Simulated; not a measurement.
**What a trial cell of ZnSe4 relaxes into**

Method: DFT PBE, scalar-relativistic, plane waves, PAW. Cutoff 420 eV, Gaussian smearing, Γ-centred meshes. Cell and atoms relax first on a coarse mesh, the cell is then made exact in the group found at 0.06 to 0.08 Å, and last on a converged mesh; the steps can't lower the symmetry of their start. No spin polarisation.

The guess for ZnSe4 was proposed by analogy with related compounds (P2_1/m, No. 11). Its size is a guess.

```
Zn Se
1.0
     4.10000    0.00000    0.00000
     0.00000    4.10000    0.00000
     0.00000    0.00000   14.50000
Zn Se
2 8
Cartesian
  1.0250 1.0250 0.0000
  3.0750 3.0750 0.0000
  2.6240 1.0250 7.2500
  1.4760 3.0750 7.2500
  3.5260 3.0750 10.1500
  0.5740 1.0250 10.1500
  0.5740 1.0250 4.3500
  3.5260 3.0750 4.3500
  1.0250 3.0750 13.0500
  3.0750 1.0250 1.4500
```

The zero of energy is the elements' standard structures at the same level; no fitted shifts are applied.

Question: Describe the relaxed structure.

Answer: The symmetry stays P2_1/m (No. 11). The volume per atom grows by 19.6 %, from 24.4 to 29.2 Å³. The shortest distance goes from 2.35 Å (Se–Se) to 2.43 Å (Se–Se). The end is written in a standard setting, so origin, axes and order of atoms can differ from the start's. Conventional cell: a = 4.047 Å, b = 3.944 Å, c = 18.330 Å, β = 94.7°. Zn has 4 Se at 2.51–2.53 Å and 4 Zn at 2.83 Å; Se on its first site is surrounded by 2 Se at 2.43 Å; Se on its second site is surrounded by 2 Se at 2.43 Å; around Se on its third site lie 2 Se at 2.43 Å; around Se on its fourth site lie 4 Zn at 2.51–2.53 Å.

```cif
data_structure
_symmetry_space_group_name_H-M 'P 1'
_symmetry_Int_Tables_number 1
_cell_length_a 4.0469
_cell_length_b 3.9441
_cell_length_c 18.3301
_cell_angle_alpha 90.000
_cell_angle_beta 94.708
_cell_angle_gamma 90.000
_cell_volume 291.59
loop_
_atom_site_label
_atom_site_type_symbol
_atom_site_fract_x
_atom_site_fract_y
_atom_site_fract_z
_atom_site_occupancy
Zn1 Zn 0.75047 0.25000 0.00112 1
Zn2 Zn 0.24953 0.75000 0.99888 1
Se1 Se 0.35671 0.25000 0.52016 1
Se2 Se 0.64329 0.75000 0.47984 1
Se3 Se 0.24943 0.75000 0.67652 1
Se4 Se 0.95743 0.25000 0.71440 1
Se5 Se 0.75057 0.25000 0.32348 1
Se6 Se 0.04257 0.75000 0.28560 1
Se7 Se 0.71874 0.75000 0.91593 1
Se8 Se 0.28126 0.25000 0.08407 1
```

Question: Give its energy and gap.

Answer: The energy over the elements is −0.10 eV/atom and the gap on the 8×8×2 mesh of the 10-atom cell is 0 eV (a metal).

The last run used Gaussian smearing of 0.10 eV. No dispersion correction is applied, so the spacing and binding between layers, chains or molecules are poorly described. The reference form of Se is held partly by dispersion forces, which this level lacks. Symmetry constrained the relaxation, so the result can be a saddle point. Another cell of the same search, in C2, lies 15 meV/atom lower, so this cell isn't the stable form at this level.

Time and hardware: 3 of the runs behind this (PBE cell relaxation; inputs of 5 to 10 atoms) needed 3.4 to 20 min of wall time each, on one thread of Intel Xeon at 2.7 GHz. Launch command: `dft run input.yaml --threads 1 --pin off --max-ram 2560MiB --backend cpu --events-out ev --progress --plain --runs-dir out`. The hosts were shared, and the program was a development build.
